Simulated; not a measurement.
input.yaml

```yaml
crystal:
  lattice:
    - [4.2853606649, 0.0, 0.0]
    - [-2.1426803324, 3.7112312002, 0.0]
    - [0.0, 0.0, 2.6931121954]
  atoms:
    - { symbol: Os, position: [0.0, 0.0, 1.0] }
    - { symbol: Os, position: [0.3333333333, 0.6666666667, 0.5] }
    - { symbol: Os, position: [0.6666666667, 0.3333333333, 0.5] }
hamiltonian:
  xc: pbesol
  pseudopotentials:
    kind: paw
    paw:
      Os: "pseudopotentials/Os.paw"
basis:
  ecutwfc: 420
  fft_grid_basis: typed
kpoints:
  mp_grid: { grid: [11, 11, 15], shift: [0, 0, 0] }
magnetization:
  spin_polarized: false
scf:
  occupations: { method: fermi_dirac, width: 0.1 }
```

Output

```
Warning: the record states the generating functional pbe (its physics header spells it `PBE`), which answers neither for hamiltonian.xc's functional nor for the pbesol family's — results may be inconsistent (PPs are generated against a specific XC)
Engine: dft, x86_64-unknown-linux-gnu
Pseudopotentials: kind: paw
Pseudopotential: Os, paw, valence charge 16, recommended cutoff 420 eV (normal) 
Functional definition: PBEsol
  exchange = pbesol_x
  correlation = pbesol_c
Crystal: 3 atoms, lattice volume = 42.831 Å³
Basis set: ecut = 420 eV, 843 PW (Γ)
Bands: 29, of which v1, the nominal top of the filled ones, is band 24 counted from 1 (23 counted from 0)
Symmetry: 24 space group operations
Space group: P6/mmm (ITA 191), of the structure as read, at distance tolerance 3.5e-5 Å
k-points: 128 of 1815
Non-local potential: Os, projectors of the file, l = 0: 3, l = 1: 2, l = 2: 2, l = 3: 1
PAW form: soft (Blöchl's): semilocal exchange-correlation on the pseudo side does not see the compensation charge
PAW frozen core: Os, regenerated for the run's functional, and the local potential with it (the file was generated under x = pbe(κ = 0.804, μ = 0.2195149727645171), c = pbe(β = 0.06672455060314922))
PAW one-centre angular grid: Os, 590 points (default); XC on 64 Gauss nodes
Initial density: superposition of atomic densities (neutral atoms: chi_scale 0, normalization atom), corrected by the library's trained network
Initial wavefunctions: pseudopotential atomic-orbital guess
Functional: x = pbesol(κ = 0.804, μ = 0.12345679012345678), c = pbesol(β = 0.046)
SCF iter   1: F=—  HF=-33752.092767 eV  |F-HF|=—  |Δ(HF+E_count)|=         —  Δρ=1.24e-2  dr2=3.16e-2  ethr=1.77e-3  ⟨swp⟩=5.0  Hψ=12909  notcnv=0
SCF iter   2: F=—  HF=-33752.088493 eV  |F-HF|=—  |Δ(HF+E_count)|=   4.27e-3  Δρ=6.82e-3  dr2=1.04e-2  ethr=6.59e-5  ⟨swp⟩=1.0  Hψ=4744  notcnv=0
SCF iter   3: F=—  HF=-33752.086859 eV  |F-HF|=—  |Δ(HF+E_count)|=   1.63e-3  Δρ=3.87e-4  dr2=4.65e-5  ethr=2.16e-5  ⟨swp⟩=2.1  Hψ=5339  notcnv=0
SCF iter   4: F=—  HF=-33752.086871 eV  |F-HF|=—  |Δ(HF+E_count)|=   1.24e-5  Δρ=8.17e-5  dr2=2.89e-6  ethr=9.69e-8  ⟨swp⟩=2.1  Hψ=5373  notcnv=0
iter 5 did not close the SCF: its close was put off for the readings that it lacked (scf_convergence_deferred on its scf_iter line)
SCF iter   5: F=-33752.086870 eV  HF=-33752.086870 eV  |F-HF|=3.64e-8  |Δ(HF+E_count)|=   1.01e-6  Δρ=1.81e-5  dr2=8.29e-8  ethr=6.02e-9  ⟨swp⟩=2.3  Hψ=6400  notcnv=0
SCF iter   6: F=-33752.086870 eV  HF=-33752.086870 eV  |F-HF|=1.19e-9  |Δ(HF+E_count)|=   2.07e-9  Δρ=3.36e-6  dr2=2.45e-9  ethr=1.73e-10  ⟨swp⟩=1.0  Hψ=10581  notcnv=0
SCF 1 converged in 6 iterations: F = -33752.086870 eV  dr2 = 2.45e-9
SCF converged after 6 iterations
Free energy (F): -33752.086870 eV
Harris-Foulkes:  -33752.086870 eV  (|F-HF|=1.19e-9)
Internal energy: -33751.999113 eV  (E = F + TS)
E sigma→0 (E₀):  -33752.042991 eV
Entropy (-TS):   -0.087758 eV (-29.253 meV/atom)
Fermi energy:    25.432862 eV
--- Per-component energies (eV) ---
  E_band       = -228.002222
  E_kinetic    = 1687.286272
  E_local      = -2446.227982  (includes V_loc(G=0)·N_el)
  E_nonlocal   = 4.575569
  E_hartree    = 1006.982471
  E_xc         = -795.482040
  E_vxc        = -850.991884  (∫ρ·V_xc dr)
  E_paw        = -26640.119427  (= ΣΔE_a)
  E_vpaw       = -636.606240  (= ΣTr[D̂ρ^β])
  E_aug_tail   = -0.000239  (compensation charges beyond the density's cutoff)
  E_ewald      = -6569.757535
  E_core_change = 0.743799  (= ΣΔE_core)
  E_smearing   = -0.087758  (= −TS)
  E_closure    = 0.000000  (closes the sum)
  Σ components = -33752.086870   (vs F -33752.086870, Δ=0.00e0)
```

The run behind this (3 atoms in its input) took 1.6 s of wall time on 2 threads of Intel Xeon 6975P-C (Granite Rapids). The host was shared, so the time is rough. The program was a development build.
